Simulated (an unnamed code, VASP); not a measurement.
# HfB3 in VASP and in the unnamed code

Contents of INCAR:

```
SYSTEM = HfB3
ALGO = Normal
EDIFF = 1E-6
EDIFFG = -0.01
ENCUT = 600
GGA = PE
IBRION = 2
ISIF = 3
ISMEAR = 0
LASPH = .TRUE.
LCHARG = .FALSE.
LREAL = .FALSE.
LWAVE = .FALSE.
NELM = 80
NSW = 100
PREC = Accurate
SIGMA = 0.1
```

KPOINTS

```
k-points
0
G
  9 9 9
  0 0 0
```

POSCAR

```
HfB3
1.0
    2.6518294324      1.5310344367      3.3248665219
   -2.6518294324      1.5310344367      3.3248665219
    0.0000000000     -3.0620688733      3.3248665219
Hf B
2 6
Direct
    0.5000000000      0.5000000000      0.5000000000
    0.0000000000      0.0000000000      0.0000000000
    0.9336888587      0.5663111413      0.7500000000
    0.7500000000      0.9336888587      0.5663111413
    0.5663111413      0.7500000000      0.9336888587
    0.0663111413      0.4336888587      0.2500000000
    0.2500000000      0.0663111413      0.4336888587
    0.4336888587      0.2500000000      0.0663111413
```

Input for the unnamed code:

```yaml
crystal:
  lattice:
    - [2.6518294324, 1.5310344367, 3.3248665219]
    - [-2.6518294324, 1.5310344367, 3.3248665219]
    - [0.0, -3.0620688733, 3.3248665219]
  atoms:
    - { symbol: Hf, position: [0.5, 0.5, 0.5] }
    - { symbol: Hf, position: [0.0, 0.0, 0.0] }
    - { symbol: B, position: [0.9336888587, 0.5663111413, 0.75] }
    - { symbol: B, position: [0.75, 0.9336888587, 0.5663111413] }
    - { symbol: B, position: [0.5663111413, 0.75, 0.9336888587] }
    - { symbol: B, position: [0.0663111413, 0.4336888587, 0.25] }
    - { symbol: B, position: [0.25, 0.0663111413, 0.4336888587] }
    - { symbol: B, position: [0.4336888587, 0.25, 0.0663111413] }
basis:
  ecutwfc: 420
kpoints:
  mp_grid: { grid: [9, 9, 9] }
hamiltonian:
  xc: pbe
scf:
  occupations: { method: gaussian, width: 0.1 }
output:
  forces: true
  stress: true
  eigenvalues: true
relax:
  adjacent_minimum: "off"
  f_tol: 0.01
  max_steps: 80
  cell: { stress_tol: 0.05 }
```

Alike in both runs: task relaxation of cell and atoms; functional PBE; k mesh 9 × 9 × 9; occupations gaussian, width 0.1 eV; no spin polarisation.

|  | VASP | unnamed code |
| --- | --- | --- |
| version | VASP 6.6.1 | unnamed code |
| potentials or method | VASP PAW PBE potentials, release 64 (Hf_pv, B) | scalar-relativistic, plane waves, PAW |
| plane-wave cutoff (eV) | 600 | 420 |
| valence electrons in the cell | 38 | 70 |

VASP gave:

```
gap on the k mesh at the Fermi level, each at its own relaxed structure (eV) : none
relaxed volume (Å³/atom)                                                     : 10.12
relaxed cell length with the largest relative difference (Å)                 : 4.520
```

Which values does the unnamed code return?

gap on the k mesh at the Fermi level, each at its own relaxed structure (eV): none; relaxed volume (Å³/atom): 10.14; relaxed cell length with the largest relative difference (Å): 4.525.

A gap of «none» marks a metal or a gap that the smearing closes. The two sets of potentials don't hold the same shells in valence.

Spin-orbit coupling is left out, which matters for the levels of Hf.

Cost of the runs:

- unnamed code: 138 s of wall time on 1 thread (processor not recorded), started by `dft run input.yaml --threads 1 --pin off --max-ram 2560MiB --backend cpu --events-out ev --progress --plain --runs-dir out`.

Each time is that of a single run on a host shared with other jobs, which can slow it. The unnamed code's time covers its whole relaxation, of 4 steps. The unnamed code was a development build. These times show the scale of the cost.
